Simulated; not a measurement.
A run on an ordered 8-atom cell of Ga₂SbP on the wurtzite lattice (Pmn2_1) left the output below. The starting cell comes from a relaxation with PBE.

The cell given to it:
```cif
data_structure
_symmetry_space_group_name_H-M 'P 1'
_symmetry_Int_Tables_number 1
_cell_length_a 4.1279
_cell_length_b 7.1756
_cell_length_c 6.7727
_cell_angle_alpha 90.000
_cell_angle_beta 90.000
_cell_angle_gamma 90.000
_cell_volume 200.61
loop_
_atom_site_label
_atom_site_type_symbol
_atom_site_fract_x
_atom_site_fract_y
_atom_site_fract_z
_atom_site_occupancy
P1 P 0.00000 0.93033 0.99388 1
Sb1 Sb 0.50000 0.41196 0.00574 1
P2 P 0.50000 0.06967 0.49388 1
Sb2 Sb 0.00000 0.58804 0.50574 1
Ga1 Ga 0.00000 0.93321 0.35536 1
Ga2 Ga 0.50000 0.38785 0.39502 1
Ga3 Ga 0.50000 0.06679 0.85536 1
Ga4 Ga 0.00000 0.61215 0.89502 1
```

What the program printed (shortened):
```
Pseudopotential: P, paw, valence charge 5, recommended cutoff 500 eV (meta_gga)
Pseudopotential: Sb, paw, valence charge 15, recommended cutoff 500 eV (meta_gga)
Pseudopotential: Ga, paw, valence charge 13, recommended cutoff 500 eV (meta_gga)
Functional definition: r2SCAN
Crystal: 8 atoms, lattice volume = 200.609 Å³
Basis set: ecut = 500 eV, 5085 PW (Γ)
Bands: 56, of which v1, the nominal top of the filled ones, is band 46 counted from 1 (45 counted from 0)
Symmetry: 4 space group operations
Space group: Pmn21 (ITA 31)
k-points: 36 of 96 (time reversal used)
preconditioner: auto → Resta (q_TF=auto, 2.396 Å⁻¹)  ε∞=3.4  [insulator: Δε(μ)=0.137 eV  σ=0.020 eV  ℏωp=22.2 eV]
relax step 1: F+E_penalty+E_count = -29679.99699487 eV  max|allowed force component| = 8.640e-2 eV/Å  Δτ_max = 0.0000 Å  P = -2.189 GPa  Ω = 200.609 Å³
relax step 2: F+E_penalty+E_count = -29680.03140050 eV  max|allowed force component| = 2.755e-1 eV/Å  Δτ_max = 0.0390 Å  P = +0.779 GPa  Ω = 191.967 Å³
relax step 3: F+E_penalty+E_count = -29680.04788836 eV  max|allowed force component| = 2.437e-2 eV/Å  Δτ_max = 0.0314 Å  P = -0.017 GPa  Ω = 193.812 Å³
relax step 4: F+E_penalty+E_count = -29680.04817744 eV  max|allowed force component| = 7.091e-3 eV/Å  Δτ_max = 0.0057 Å  P = -0.016 GPa  Ω = 193.836 Å³
relax step 5: F+E_penalty+E_count = -29680.04820149 eV  max|allowed force component| = 2.471e-3 eV/Å  Δτ_max = 0.0011 Å  P = -0.000 GPa  Ω = 193.794 Å³
relax step 6: F+E_penalty+E_count = -29680.04682671 eV  max|allowed force component| = 2.455e-3 eV/Å  Δτ_max = 0.0000 Å  P = -0.006 GPa  Ω = 193.794 Å³  (SCF on a basis re-selected at this cell)
Free energy (F): -29680.046827 eV
Internal energy: -29680.046791 eV  (E = F + TS)
E sigma→0 (E₀):  -29680.046809 eV
Entropy (-TS):   -0.000036 eV (-0.004 meV/atom)
Fermi energy:    8.117301 eV
--- Per-component energies (eV) ---
  E_band       = -681.855345
  E_kinetic    = 1013.157943
  E_local      = -12386.172334
  E_nonlocal   = 2501.701484
  E_hartree    = 5731.828015
  E_xc         = -619.901986
  E_vxc        = -572.123235
  E_paw        = -18373.561546
  E_vpaw       = -2734.158149
  E_vtau       = 32.083608
  E_ewald      = -7545.316317
  E_core_change = -1.781890
  E_smearing   = -0.000036
--- Forces (eV/Å), atoms counted from 1 ---
  atom   1  P       0.00000      0.00048      0.00052
  atom   2  Sb      0.00000    -0.00051      0.00233
  atom   3  P       0.00000    -0.00048      0.00052
  atom   4  Sb      0.00000      0.00051      0.00233
  atom   5  Ga      0.00000    -0.00029    -0.00039
  atom   6  Ga      0.00000    -0.00064    -0.00246
  atom   7  Ga      0.00000      0.00029    -0.00039
  atom   8  Ga      0.00000      0.00064    -0.00246
--- Stress (GPa, compression-positive) ---
       -0.012770       0.000000       0.000000
        0.000000      -0.006517       0.000000
        0.000000       0.000000       0.001050
  P = ⅓ Tr σ = -0.0061 GPa (-0.061 kbar)
--- Relaxed structure (5 steps of the walk, 5 accepted, 1 SCFs on fresh bases) ---
  F+E_penalty+E_count = -29680.04682671 eV   max|allowed force component| = 2.455e-3 eV/Å
  cell:  # Å, volume = 193.7939 Å³
    - [4.081016, 0.000000, 0.000000]
    - [0.000000, 7.085944, 0.000000]
    - [0.000000, 0.000000, 6.701534]
  atoms:
    - { symbol: P, position: [0.000000, 0.929489, -0.005781] }
    - { symbol: Sb, position: [0.500000, 0.411999, 0.005635] }
    - { symbol: P, position: [0.500000, 0.070511, 0.494219] }
    - { symbol: Sb, position: [0.000000, 0.588001, 0.505635] }
    - { symbol: Ga, position: [0.000000, 0.933216, 0.355769] }
    - { symbol: Ga, position: [0.500000, 0.389213, 0.394377] }
    - { symbol: Ga, position: [0.500000, 0.066784, 0.855769] }
    - { symbol: Ga, position: [0.000000, 0.610787, 0.894377] }
```

Task: What input produced it? Give the YAML.

Result:
```yaml
crystal:
  # lattice and atoms as above
kpoints:
  mp_grid: { grid: [6, 4, 4] }
hamiltonian:
  xc: r2scan
scf:
  occupations: { method: fermi_dirac, width: 0.02 }
relax:
  f_tol: 0.005
  cell: {}
```
The relax steps with a changing cell volume need the relax block with cell. The term E_vtau belongs to a meta-GGA, which reads the kinetic-energy density. Keys that only write grids to files are left aside. Keys that aren't typed take their defaults; thresholds and the kind of smearing can't be read off these lines.

Command: `dft run input.yaml --threads 4 --pin off --max-ram 6451MiB --backend cpu --events-out ev --progress --plain --runs-dir out`. Wall time 2 min on 4 threads of Arm Neoverse V2, with other jobs on the host, load about 0.8 per core; peak host memory 1.1 GiB.

(Calculated; spin-unpolarised; the phase may be known or hypothetical.)
